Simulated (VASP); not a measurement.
# Si63C64 (a cell with a defect) in VASP: relaxation of the atoms with PBE

Aim: the relaxation of the atoms of Si63C64 (a cell with a defect) with PBE.

Program: VASP 6.6.1. These are calculated values, not measurements. Logs are shortened: lines on timing, memory, paths and dates and some standing lists are left out, and cuts for length are marked.

## (1) The structure

The cell holds a defect, 127 atoms: a = 12.376 Å, b = 12.376 Å, c = 10.130 Å, α = 90.00°, β = 90.00°, γ = 120.00°.

The cell was built by a generator and needn't be a form met in nature.

## (2) Relaxation of the atoms, PBE, collinear spin, ferromagnetic start

INCAR

```
  PREC = Accurate
  ENCUT = 420
  EDIFF = 1E-5
  ISMEAR = 0
  SIGMA = 0.01
  LREAL = Auto
  LASPH = True
  NELM = 80
  ALGO = Normal
  ISIF = 2
  LWAVE = False
  LCHARG = False
  ISPIN = 2
  MAGMOM = 1 0 0 0 0 0 0 0 0 0 0 0 0 0 0 0 0 0 0 0 0 0 0 0 0 0 0 0 0 0 0 0 0 0 0 0 0 0 0 0 0 0 0 0 0 0 0 0 0 0 0 0 0 0 0 0 0 0 0 0 0 0 0 0 0 0 0 0 0 0 0 0 0 0 0 0 0 0 0 0 0 0 0 0 0 0 0 0 0 0 0 0 0 0 0 0 0 0 0 0 0 0 0 0 0 0 0 0 0 0 0 0 0 0 0 0 0 0 0 0 0 0 0 0 0 0 0
  LORBIT = 11
  NUPDOWN = 1
  GGA = PE
  IBRION = 2
  NSW = 40
  EDIFFG = -0.02
  NELECT = 507
  ISYM = 0
  NCORE = 4
```

KPOINTS

```
regular mesh
0
Gamma
  1 1 1
```

POSCAR

```
Si63C64
1.0
   12.3760000000      0.0000000000      0.0000000000
   -6.1880000000     10.7179303972      0.0000000000
    0.0000000000      0.0000000000     10.1300000000
C Si
64 63
Direct
    0.0000000000      0.0000000000      0.0000000000
    0.0000000000      0.0000000000      0.1875000000
    0.0833333333      0.1666666667      0.4375000000
    0.0000000000      0.0000000000      0.6875000000
    0.1666666667      0.0833333333      0.9375000000
    0.0000000000      0.2500000000      0.1875000000
[... 119 lines left out ...]
    0.7500000000      0.7500000000      0.5000000000
    0.9166666667      0.8333333333      0.7500000000
```

Potentials or basis: VASP PAW PBE potentials, release 64 (C, Si).

Run with:

```console
$ cat potpaw_PBE.64/C/POTCAR potpaw_PBE.64/Si/POTCAR > POTCAR
$ mpirun -np 16 vasp_gam > vasp.out
```

OUTCAR:

```text
PREC = Accurate
   ENCUT = 420
   EDIFF = 1E-5
   ISMEAR = 0
   LREAL = Auto
   LASPH = True
   NELM = 80
   ISIF = 2
   ISPIN = 2
   LORBIT = 11
   NUPDOWN = 1
   GGA = PE
   IBRION = 2
   NSW = 40
   EDIFFG = -0.02
   NELECT = 507
   ISYM = 0

 ion  position               nearest neighbor table
   1  0.000  0.000  0.000-  64 1.90   5 1.90   2 1.90
   2  0.000  0.000  0.188-  77 1.90  65 1.90 125 1.90   1 1.90
   3  0.083  0.167  0.438-  70 1.90  66 1.90  86 1.90  65 1.90
   4  0.000  0.000  0.688- 115 1.90 127 1.90  67 1.90  66 1.90
   5  0.167  0.083  0.938-  80 1.90  84 1.90   1 1.90  67 1.90
   6  0.000  0.250  0.188-  65 1.90  69 1.90 113 1.90  68 1.90
   7  0.083  0.417  0.438-  74 1.90  70 1.90  90 1.90  69 1.90
[... 166 lines left out ...]
                            71 3.09 103 3.09  68 3.10  70 3.10  74 3.10  72 3.10 118 3.10 116 3.10
 120  0.750  0.500  0.000-  45 1.90  41 1.90  60 1.90  57 1.90  76 3.09 100 3.09 116 3.09 124 3.09
                            72 3.09 104 3.09 117 3.10 107 3.10 121 3.10 103 3.10 123 3.10 101 3.10
 121  0.833  0.667  0.250-  61 1.90  57 1.90  14 1.90  58 1.90  77 3.09 101 3.09 117 3.09 125 3.09
                            73 3.09 105 3.09 124 3.10 126 3.10 122 3.10 120 3.10  76 3.10  78 3.10
 122  0.750  0.500  0.500-  54 1.90  58 1.90  39 1.90  59 1.90  78 3.09 102 3.09 118 3.09 126 3.09
                            74 3.09 106 3.09 107 3.10 117 3.10 121 3.10 103 3.10 123 3.10 101 3.10
 123  0.917  0.583  0.750-  12 1.90  16 1.90  59 1.90  60 1.90  79 3.09 103 3.09 119 3.09 127 3.09
                            75 3.09 107 3.09  72 3.10  74 3.10  78 3.10  76 3.10 122 3.10 120 3.10
 124  0.750  0.750  0.000-  49 1.90  45 1.90  64 1.90  61 1.90 104 3.09 112 3.09 120 3.09  76 3.09
                           108 3.09 111 3.10 121 3.10 107 3.10 125 3.10 105 3.10 127 3.10
 125  0.833  0.917  0.250-  50 1.90  61 1.90   2 1.90  62 1.90  65 3.09 105 3.09 113 3.09 121 3.09
                            77 3.09 109 3.09 114 3.10 112 3.10 124 3.10 126 3.10  66 3.10
 126  0.750  0.750  0.500-  58 1.90  62 1.90  43 1.90  63 1.90  66 3.09 106 3.09 114 3.09 122 3.09
                            78 3.09 110 3.09 121 3.10 111 3.10 107 3.10 125 3.10 105 3.10 127 3.10
 127  0.917  0.833  0.750-  16 1.90   4 1.90  63 1.90  64 1.90  67 3.09 107 3.09 115 3.09 123 3.09
                            79 3.09 111 3.09  78 3.10  76 3.10  66 3.10 124 3.10 126 3.10

IMPORTANT INFORMATION: All symmetrisations will be switched off!
NOSYMM: (Re-)initialisation of all symmetry stuff for point group C_1.

----------------------------------------------------------------------------------------

                                     Primitive cell

  volume of cell :    1343.6949

  direct lattice vectors                    reciprocal lattice vectors
    12.376000000  0.000000000  0.000000000     0.080801551  0.046650797  0.000000000
    -6.188000000 10.717930397  0.000000000     0.000000000  0.093301595  0.000000000
     0.000000000  0.000000000 10.130000000     0.000000000  0.000000000  0.098716683

  length of vectors
    12.376000000 12.376000000 10.130000000     0.093301595  0.093301595  0.098716683

  position of ions in fractional coordinates (direct lattice)
     0.000000000  0.000000000  0.000000000
     0.000000000  0.000000000  0.187500000
     0.083333333  0.166666667  0.437500000
     0.000000000  0.000000000  0.687500000
     0.166666667  0.083333333  0.937500000
     0.000000000  0.250000000  0.187500000
[... 119 lines left out ...]
     0.750000000  0.750000000  0.500000000
     0.916666667  0.833333333  0.750000000

  ion indices of the primitive-cell ions
   primitive index   ion index
                 1           1
                 2           2
                 3           3
                 4           4
                 5           5
                 6           6
[... 70 lines left out ...]
                77          77
                78          78
   k-points           NKPTS =      1   k-points in BZ     NKDIM =      1   number of bands    NBANDS=    320
   number of dos      NEDOS =    301   number of ions     NIONS =    127
   total plane-waves  NPLWV = 493920
   dimension x,y,z NGX =    84 NGY =   84 NGZ =   70
   dimension x,y,z NGXF=   168 NGYF=  168 NGZF=  140
   ions per type =              64  63
   NGX,Y,Z   is equivalent  to a cutoff of  11.28, 11.28, 11.49 a.u.
   NGXF,Y,Z  is equivalent  to a cutoff of  22.57, 22.57, 22.98 a.u.
 SYSTEM =  unknown system
   PREC   = accura    normal or accurate (medium, high low for compatibility)
   ISTART =      0    job   : 0-new  1-cont  2-samecut
   ICHARG =      2    charge: 1-file 2-atom 10-const
   ISPIN  =      2    spin polarized calculation?
   LNONCOLLINEAR =      F non collinear calculations
   LSORBIT =      F    spin-orbit coupling
   LASPH  =      T    aspherical Exc in radial PAW
   ENCUT  =  420.0 eV  30.87 Ry    5.56 a.u.  20.68 20.68 16.93*2*pi/ulx,y,z
   NELM   =     80;   NELMIN=  2; NELMDL= -5     # of ELM steps
   EDIFF  = 0.1E-04   stopping-criterion for ELM
   LREAL  =      T    real-space projection
   EDIFFG = -.2E-01   stopping-criterion for IOM
   NSW    =     40    number of steps for IOM
   IBRION =      2    ionic relax: 0-MD 1-quasi-New 2-CG
   NFREE  =      1    steps in history (QN), initial steepest desc. (CG)
   ISIF   =      2    stress and relaxation
   ISYM   =      0    0-nonsym 1-usesym 2-fastsym
   POTIM  = 0.5000    time-step for ionic-motion
   TEBEG  =    0.0;   TEEND  =   0.0 temperature during run
   PSTRESS=    0.0 pullay stress
   NELECT =     507.0000    total number of electrons
   NUPDOWN=       1.0000    fix difference up-down
   EMIN   =  10.00;   EMAX   =-10.00  energy-range for DOS
   EFERMI =   0.00;   METHOD = LEGACY
   ISMEAR =     0;   SIGMA  =   0.01  broadening in eV -4-tet -1-fermi 0-gaus
   EFERMI_NEDOS =   21; number of points for ismear=-14 and -15
   IALGO  =     38    algorithm
   IMIX   =      4    mixing-type and parameters
     AMIX     =   0.40;   BMIX     =  1.00
     AMIX_MAG =   1.60;   BMIX_MAG =  1.00
  volume/ion in A,a.u.               =      10.58        71.40
  Fermi-wavevector in a.u.,A,eV,Ry     =   1.182980  2.235507 19.040547  1.399441
  Thomas-Fermi vector in A             =   2.319223
   LORBIT       =     11    0 simple, 1 ext, 2 COOP (PROOUT), +10 PAW based schemes
   GGA     = PE    functional components
   LHFCALC =     F    Hartree Fock is set to
   AEXX    =    0.0000 exact exchange contribution
   IVDW    =     0    specifies the selected vdW correction
   LEPSILON=     F    determine dielectric tensor
   LRPA    =     F    only Hartree local field effects (RPA)
 conjugate gradient relaxation of ions
 spin polarized calculation
 Gauss-broadening in eV      SIGMA  =   0.01
  energy-cutoff  :      420.00
  volume of cell :     1343.69
 maximum number of plane-waves:     13172
 NGX is ok and might be reduce to    84
   NGX = 41   NGY = 41   NGZ = 33

--------------------------------------- Ionic step        1  -------------------------------------------

 number of electron     506.9999999 magnetization       1.0000000

 Free energy of the ion-electron system (eV)
  ---------------------------------------------------
  ext. energy  EPLUGINS =         0.00000000
  ---------------------------------------------------
  free energy    TOTEN  =      -955.23462589 eV

  energy without entropy =     -955.23462589  energy(sigma->0) =     -955.23462589

------------------------ aborting loop because EDIFF is reached ----------------------------------------

  FORCE on cell =-STRESS in cart. coord.  units (eV):
  Direction    XX          YY          ZZ          XY          YZ          ZX
  --------------------------------------------------------------------------------------
  -------------------------------------------------------------------------------------
  Total      -18.3348932    -23.6128548    -31.4695022     -4.5708141     -1.7804882      3.0839330
  in kB      -21.8619193    -28.1551859    -37.5231922     -5.4500873     -2.1229951      3.6771796
  external PRESSURE =     -29.1800991 kB  Pullay stress =       0.0000000 kB
[... 464 lines left out ...]
  FREE ENERGIE OF THE ION-ELECTRON SYSTEM (eV)
  ---------------------------------------------------
  free  energy   TOTEN  =      -956.5101364878 eV

  energy  without entropy=     -956.5101364878  energy(sigma->0) =     -956.51013649

[... ionic steps 4 to 17 ...]

--------------------------------------- Ionic step       18  -------------------------------------------

 number of electron     507.0000008 magnetization       1.0000000

------------------------ aborting loop because EDIFF is reached ----------------------------------------

  FORCE on cell =-STRESS in cart. coord.  units (eV):
  Direction    XX          YY          ZZ          XY          YZ          ZX
  --------------------------------------------------------------------------------------
  -------------------------------------------------------------------------------------
  Total      -16.5141282    -25.3821932    -36.4833535     -7.6799701     -3.5417939      6.1345655
  in kB      -19.6908995    -30.2648865    -43.5015423     -9.1573420     -4.2231177      7.3146527
  external PRESSURE =     -31.1524428 kB  Pullay stress =       0.0000000 kB
[... 307 lines left out ...]
  energy  without entropy=     -957.5451744587  energy(sigma->0) =     -957.54517446

--------------------------------------- Ionic step       20  -------------------------------------------

 number of electron     507.0000007 magnetization       1.0000000

 Free energy of the ion-electron system (eV)
  ---------------------------------------------------
  ext. energy  EPLUGINS =         0.00000000
  ---------------------------------------------------
  free energy    TOTEN  =      -957.54570448 eV

  energy without entropy =     -957.54570448  energy(sigma->0) =     -957.54570448

 E-fermi :   7.9179     XC(G=0): -11.2302

 val. band max:        9.2421592077   @ k =   0.0000   0.0000   0.0000
 cond. band min:       9.6205876914   @ k =   0.0000   0.0000   0.0000
 fundamental gap:      0.3784284837
 Fermi energy:         9.2923289780

 spin component 1

 k-point     1 :       0.0000    0.0000    0.0000
  band No.  band energies     occupation
      1      -7.5881      1.00000
      2      -7.0761      1.00000
      3      -6.4197      1.00000
      4      -6.3834      1.00000
      5      -6.3656      1.00000
      6      -6.3625      1.00000
[... 257 lines left out ...]
    264      11.5281      0.00000
    265      11.5530      0.00000
 Fermi energy:         7.9179168943

 spin component 2

 k-point     1 :       0.0000    0.0000    0.0000
  band No.  band energies     occupation
      1      -7.5211      1.00000
      2      -6.9639      1.00000
      3      -6.4149      1.00000
      4      -6.3813      1.00000
      5      -6.3586      1.00000
      6      -6.3584      1.00000
[... 257 lines left out ...]
    264      11.5452      0.00000
    265      11.5611      0.00000
 [bands above 265 left out]

------------------------ aborting loop because EDIFF is reached ----------------------------------------

  FORCE on cell =-STRESS in cart. coord.  units (eV):
  Direction    XX          YY          ZZ          XY          YZ          ZX
  --------------------------------------------------------------------------------------
  -------------------------------------------------------------------------------------
  Total      -16.5497476    -25.4030235    -36.5107291     -7.6671621     -3.5574619      6.1617025
  in kB      -19.7333709    -30.2897238    -43.5341841     -9.1420701     -4.2417997      7.3470100
  external PRESSURE =     -31.1857596 kB  Pullay stress =       0.0000000 kB
[... 142 lines left out ...]
  FREE ENERGIE OF THE ION-ELECTRON SYSTEM (eV)
  ---------------------------------------------------
  free  energy   TOTEN  =      -957.5457044755 eV

  energy  without entropy=     -957.5457044755  energy(sigma->0) =     -957.54570448

 reached required accuracy - stopping structural energy minimisation

 total charge

# of ion       s       p       d       tot
------------------------------------------
    1        0.820   1.532   0.000   2.352
    2        0.820   1.655   0.000   2.475
    3        0.832   1.691   0.000   2.523
    4        0.836   1.698   0.000   2.534
    5        0.822   1.638   0.000   2.460
    6        0.835   1.689   0.000   2.524
[... 119 lines left out ...]
  126        0.701   0.951   0.000   1.651
  127        0.703   0.943   0.000   1.646
--------------------------------------------------
tot         97.642 168.576   0.000 266.218

 magnetization (x)

# of ion       s       p       d       tot
------------------------------------------
    1        0.015   0.216   0.000   0.231
    2       -0.002  -0.001   0.000  -0.003
    3       -0.000  -0.001   0.000  -0.001
    4        0.001   0.008   0.000   0.008
    5       -0.002   0.001   0.000  -0.001
    6        0.000   0.002   0.000   0.002
[... 119 lines left out ...]
  126        0.001   0.001   0.000   0.002
  127        0.001   0.002   0.000   0.003
--------------------------------------------------
tot          0.067   0.369   0.000   0.436
```

Wall time 9.2 min (16 MPI ranks of AMD EPYC 9R45 (Zen 5), shared host); peak memory 0.25 GiB.

What came out:

```
Free energy                                           : -957.5457 eV
Energy gained by relaxing                             : 18.2 meV/atom
Ionic steps                                           : 20
Largest force after relaxing                          : 0.014 eV/Å
Net moment                                            : 1.00 μB per cell
Site moments                                          : C +0.23, -0.00, +0.01, +0.00; Si +0.01, +0.00, -0.00, +0.05 μB
Valence electrons inside the program's atomic spheres : C 2.35, 2.48, 2.52, 2.53, 2.46, 2.54, 2.55; Si 1.65, 1.66, 1.62, 1.67, 1.64
```

Forces in eV/Å, atoms in the order of the input:
```
C   -0.001  0.000 -0.001
C   -0.009  0.005  0.009
C   -0.005 -0.007  0.002
C    0.001  0.000 -0.006
C   -0.014  0.002 -0.001
C   -0.003  0.003  0.004
C   -0.008 -0.003 -0.003
C   -0.001 -0.005  0.007
C    0.003  0.001 -0.003
C    0.001  0.002  0.003
C    0.004 -0.002 -0.001
C   -0.006 -0.005  0.004
C    0.003 -0.005  0.001
C    0.001 -0.001 -0.001
C   -0.005  0.003 -0.010
C   -0.001 -0.001  0.006
C   -0.004  0.002 -0.003
C    0.002  0.000 -0.001
C   -0.003 -0.005 -0.001
C    0.000  0.001  0.006
C    0.000  0.003 -0.002
C    0.002 -0.004  0.004
C    0.005 -0.001  0.001
C    0.001 -0.001  0.005
C    0.002 -0.003 -0.004
C    0.002 -0.002 -0.004
C   -0.002  0.001 -0.002
C    0.000 -0.004  0.007
C    0.000  0.000 -0.005
C    0.005 -0.003  0.002
C    0.004 -0.002 -0.001
C   -0.001  0.001 -0.001
C    0.006  0.000  0.001
C   -0.002 -0.002  0.003
C   -0.003 -0.004 -0.003
C    0.001  0.007  0.004
C    0.009  0.006 -0.003
C    0.001  0.001 -0.004
C   -0.005  0.003 -0.002
C   -0.008  0.000  0.007
C    0.005 -0.003  0.002
C    0.005 -0.003 -0.004
C    0.004 -0.004  0.001
C   -0.006  0.003  0.004
C    0.004  0.000 -0.004
C    0.003 -0.001 -0.004
C   -0.001  0.009 -0.003
C    0.004  0.002  0.007
C    0.000 -0.003 -0.003
C   -0.004  0.001  0.004
C   -0.003  0.002  0.003
C    0.003  0.003  0.007
C   -0.002  0.001  0.000
C    0.002  0.004 -0.003
C   -0.001  0.001  0.005
C   -0.001 -0.010 -0.003
C   -0.001 -0.001 -0.004
C    0.003  0.005 -0.001
C   -0.004  0.007  0.007
C   -0.003 -0.002 -0.002
C    0.004  0.000  0.004
C    0.004  0.008  0.002
C    0.001 -0.001  0.005
C   -0.009  0.011 -0.001
Si  -0.005 -0.002 -0.002
Si  -0.002  0.001  0.003
Si  -0.001 -0.005  0.007
Si   0.004 -0.009  0.003
Si   0.002 -0.004 -0.004
Si  -0.004 -0.003 -0.004
Si  -0.006 -0.001  0.000
Si   0.003  0.001  0.001
Si   0.002  0.008 -0.004
Si  -0.001  0.005  0.001
Si  -0.006  0.001 -0.002
Si   0.002 -0.001  0.002
Si  -0.001  0.001  0.008
Si   0.002 -0.005 -0.001
Si   0.002 -0.001  0.002
Si   0.002 -0.002  0.002
Si  -0.003 -0.003  0.000
Si   0.005  0.000 -0.001
Si  -0.002  0.001  0.000
Si  -0.003 -0.003  0.003
Si   0.006 -0.009  0.000
Si  -0.002 -0.006 -0.007
Si  -0.007  0.002 -0.006
Si  -0.003 -0.004  0.001
Si   0.005 -0.003 -0.004
Si   0.006 -0.003 -0.003
Si  -0.002  0.001 -0.005
Si  -0.008  0.004 -0.002
Si  -0.005 -0.006 -0.004
Si   0.003 -0.002  0.001
Si  -0.004  0.005 -0.002
Si   0.001 -0.003  0.001
Si  -0.001 -0.002 -0.003
Si  -0.005 -0.002  0.001
Si   0.002 -0.003  0.000
Si   0.001 -0.005  0.005
Si   0.005 -0.003 -0.001
Si  -0.007  0.006 -0.002
Si  -0.001  0.000 -0.006
Si  -0.001  0.000  0.006
Si   0.010 -0.001  0.000
Si   0.000  0.000 -0.003
Si  -0.005  0.005 -0.006
Si   0.002  0.005  0.001
Si   0.005  0.000 -0.004
Si   0.006 -0.003 -0.003
Si  -0.002  0.005  0.000
Si   0.009  0.001  0.003
Si   0.004 -0.002 -0.001
Si   0.001  0.005 -0.004
Si   0.003 -0.002 -0.001
Si   0.010 -0.006 -0.002
Si   0.001  0.002 -0.003
Si  -0.003  0.002  0.000
Si   0.003  0.000  0.000
Si   0.005  0.002  0.005
Si   0.001  0.004  0.000
Si  -0.009  0.003 -0.002
Si  -0.002  0.001  0.000
Si   0.001  0.004  0.003
Si  -0.001  0.005 -0.002
Si   0.004  0.004 -0.007
Si   0.004  0.003  0.007
```

The path:
```csv
step,energy change (eV),largest force (eV/Å),pressure (GPa)
1,0.0000,3.4807,-2.92
2,-1.2306,2.3002,-3.06
3,-1.2755,2.0018,-3.04
4,-1.9714,0.8997,-3.11
5,-1.9860,0.9486,-3.10
6,-2.1895,0.4400,-3.17
7,-2.1950,0.4481,-3.18
8,-2.2431,0.3002,-3.17
9,-2.2542,0.2551,-3.16
10,-2.2830,0.1244,-3.14
11,-2.2863,0.1454,-3.13
12,-2.2984,0.0699,-3.11
13,-2.2993,0.0803,-3.11
14,-2.3048,0.0757,-3.11
15,-2.3051,0.0964,-3.11
16,-2.3090,0.0444,-3.11
17,-2.3091,0.0497,-3.11
18,-2.3105,0.0262,-3.12
19,-2.3105,0.0262,-3.12
20,-2.3111,0.0138,-3.12
```

Caveat: the cell carries a net charge on a neutralising background, which shifts energy and pressure; the cell is charged against a uniform background, so pressure and absolute levels hang on convention; the cutoff is under 1.25 times the usual one of these potentials, so pressure, stress and relaxed cells hold a basis-set (Pulay) error; the total moment is fixed, so each spin has its own Fermi level.
